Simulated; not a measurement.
Molecular dynamics on a 1×1×1 supercell (4 atoms) of TlBiTe2 (ordering on rocksalt), relaxed with r2SCAN. Forces come from r2SCAN in a plane-wave code: Langevin thermostat and barostat (NPT), 1000 K, steps of 1.5 fs. Computed, non-magnetic; the trajectory is short and the cell small, so nothing here is a converged average. The structure comes from a prototype and may be hypothetical.

```yaml
crystal:
  lattice:
    - [2.2773087974, 1.3148048472, 7.9396391512]
    - [-2.2773087974, 1.3148048472, 7.9396391512]
    - [0.0, -2.6296096944, 7.9396391512]
  atoms:
    - { symbol: Tl, position: [1.0, 0.0, 0.0] }
    - { symbol: Bi, position: [0.5, 0.5, 0.5] }
    - { symbol: Te, position: [0.2408639345, 0.2408639345, 0.2408639345] }
    - { symbol: Te, position: [0.7591360655, 0.7591360655, 0.7591360655] }
kpoints:
  mp_grid: { grid: [4, 4, 4] }
hamiltonian:
  xc: r2scan
scf:
  occupations: { method: fermi_dirac, width: 0.086 }
md:
  ensemble: npt_langevin
  temperature: 1000
  timestep: 1.5
  n_steps: 20
  initial_velocities: maxwell_boltzmann
  seed: 9985
```

Run as `dft run input.yaml --threads 4 --pin off --max-ram 3686MiB --backend cpu --events-out ev --progress --plain --runs-dir out`. It took 2.9 min on 4 threads of Arm Neoverse V1 (shared host), load about 0.5 per core; peak host memory 0.95 GiB.

```tsv
step	t (fs)	T (K)	free energy F from step 0 (meV/atom)	kinetic energy (meV/atom)	pressure (GPa)	volume (Å³/atom)	largest force (eV/Å)
0	0	750	0.0	96.9	0.24	35.66	0.00
1	1.5	844	0.0	109.1	0.26	35.66	0.02
2	3	800	0.2	103.4	0.20	35.68	0.05
3	4.5	649	0.4	84.0	0.11	35.69	0.08
4	6	738	0.7	95.5	0.13	35.70	0.11
5	7.5	760	1.1	98.2	0.11	35.70	0.13
6	9	795	1.6	102.7	0.10	35.70	0.16
7	10.5	754	2.1	97.5	0.09	35.67	0.19
8	12	608	2.7	78.6	0.04	35.65	0.22
9	13.5	568	3.4	73.4	0.03	35.63	0.24
10	15	570	4.1	73.7	0.04	35.61	0.26
11	16.5	598	4.8	77.3	0.05	35.61	0.28
12	18	534	5.6	69.1	0.01	35.61	0.30
13	19.5	597	6.5	77.2	0.02	35.61	0.32
14	21	560	7.5	72.4	-0.01	35.62	0.35
15	22.5	616	8.5	79.7	0.00	35.62	0.37
16	24	653	9.6	84.3	0.00	35.63	0.39
17	25.5	659	10.7	85.2	-0.01	35.63	0.41
18	27	643	11.7	83.1	-0.02	35.62	0.42
19	28.5	668	12.7	86.4	0.00	35.60	0.44
20	30	641	13.9	82.9	-0.01	35.57	0.46
```

The temperature starts at 750 K, is lowest at step 12 (534 K, 18 fs) and ends at 641 K. The thermostat hasn't had time to restore it. The first value is 3/4 of the setting, since velocities are drawn without the motion of the centre of mass and T is counted over all atoms.

Positions (Å) and forces (eV/Å) at step 20:
```
cell (Å): 2.276 1.314 7.933; -2.276 1.314 7.933; 0.000 -2.628 7.933
Tl   2.238   1.340   7.911     0.051  -0.107   0.176
Bi  -0.006  -0.037  11.949    -0.015  -0.005  -0.408
Te  -0.003  -0.134   5.762     0.150   0.308  -0.138
Te   0.074  -0.022  17.994    -0.187  -0.196   0.371
```
